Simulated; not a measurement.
# Energy, volume and coordination in Zr₃AlN₄

These are results of DFT PBE, scalar-relativistic, plane waves, PAW, not measurements. All cells share a 420 eV cutoff and Γ-centred k meshes spaced at most about 0.3 Å⁻¹ (about 0.25 or finer for metals, 2π included). No spin polarisation.

These are static total energies at zero pressure. Rows are sorted by volume; energies count from the lowest form computed. Coordination counts N atoms around Al and Zr (those within 1.25 times the shortest such distance or 1.15 times the sum of covalent radii, 1.27 where that leaves under three; a plus sign parts nearer from farther groups; the shortest distance is added where it exceeds 1.18 times the sum of covalent radii). The table shows 6 of 11 forms computed.

| row | form | source | atoms | coordination | V (Å³/atom) | gap on mesh (eV) | ΔE (meV/atom) |
| --- | --- | --- | --- | --- | --- | --- | --- |
| 1 | R-3m | invented | 8 | Zr 6, Al 6 | 11.3 | 0 | 0 |
| 2 | P-6m2 | invented | 8 | Zr 6, Al 6 | 11.4 | 0 | 140 |
| 3 | I4/mmm | invented | 8 | Zr 6, Al 2+4 | 11.5 | 0 | 31 |
| 4 | Pm-3m | invented | 8 | Zr 6, Al 6 from 2.3 Å | 11.7 | 0 | 102 |
| 5 | I-42m | invented | 8 | Zr 4, Al 4 | 14.2 | 0 | 267 |
| 6 | P-43m | invented | 8 | Zr 4, Al 4 | 14.2 | 0 | ? |

The cell of row 6:

```yaml
crystal:
  lattice:
    - [4.84668, 0.00000, 0.00000]
    - [0.00000, 4.84668, 0.00000]
    - [0.00000, 0.00000, 4.84668]
  atoms:
    - { symbol: Zr, position: [0.00000, 0.50000, 0.50000] }
    - { symbol: Zr, position: [0.50000, 0.00000, 0.50000] }
    - { symbol: Zr, position: [0.50000, 0.50000, 0.00000] }
    - { symbol: Al, position: [0.00000, 0.00000, 0.00000] }
    - { symbol: N, position: [0.23281, 0.23281, 0.76719] }
    - { symbol: N, position: [0.23281, 0.76719, 0.23281] }
    - { symbol: N, position: [0.76719, 0.23281, 0.23281] }
    - { symbol: N, position: [0.76719, 0.76719, 0.76719] }
```

Task: How far above the lowest form does the open row lie?

Result: 281 meV/atom, which puts it above row 5, the highest in the table. Counting N atoms around Al and Zr, row 6 has Zr 4, Al 4 and the lowest form (row 1) has Zr 6, Al 6.

An observed structure of this formula, if there is one, may be missing.

The k mesh leaves some 4 meV/atom of noise in the energy of each metallic cell. Cells relaxed within their symmetry can be saddle points. Some candidate types were left out of the draw beforehand, so a known form may be missing.
